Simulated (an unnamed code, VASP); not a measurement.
**One calculation of Co, two programs**

```xyz
2
Lattice="0.0000 2.5574 2.5574 2.5574 0.0000 2.5574 2.5574 2.5574 0.0000" Properties=species:S:1:pos:R:3 pbc="T T T"
Co    0.6394    0.6394    0.6394
Co    4.4755    4.4755    4.4755
```

Alike in both runs: task single point; functional PBE; k mesh 12 × 12 × 12; occupations fermi-dirac, width 0.1 eV; no spin polarisation.

```csv
,VASP,unnamed code
version,VASP 6.6.1,unnamed code
potentials or method,"VASP PAW PBE potentials, release 64 (Co)","plane waves (420 eV) with PAW, scalar-relativistic"
plane-wave cutoff (eV),520,420
valence electrons in the cell,18,34
```

The unnamed code gave:

```
pressure (GPa) : -11.3
```

Q: What did VASP give for the same quantities?

A: Pressure (GPa): -11.6.

With one functional, cell and mesh, what is left measures potentials, basis and numerics. The two sets of potentials don't hold the same shells in valence.

Caveats: the run has no spin polarisation. Spin polarisation is off, so any magnetic state and its effect on volume and gap are missing.

Run times:

- unnamed code: 5.5 s of wall time on 1 thread of an Intel Xeon Platinum 8259CL (Skylake/Cascade Lake), started by `dft run input.yaml --threads 1 --pin off --max-ram 3584MiB --backend cpu --events-out ev --progress --plain --runs-dir out`.

Each time is that of a single run on a shared host, so it is rough. A run may also have computed things that aren't shown. The unnamed code was a development build. These times show the scale of the cost.
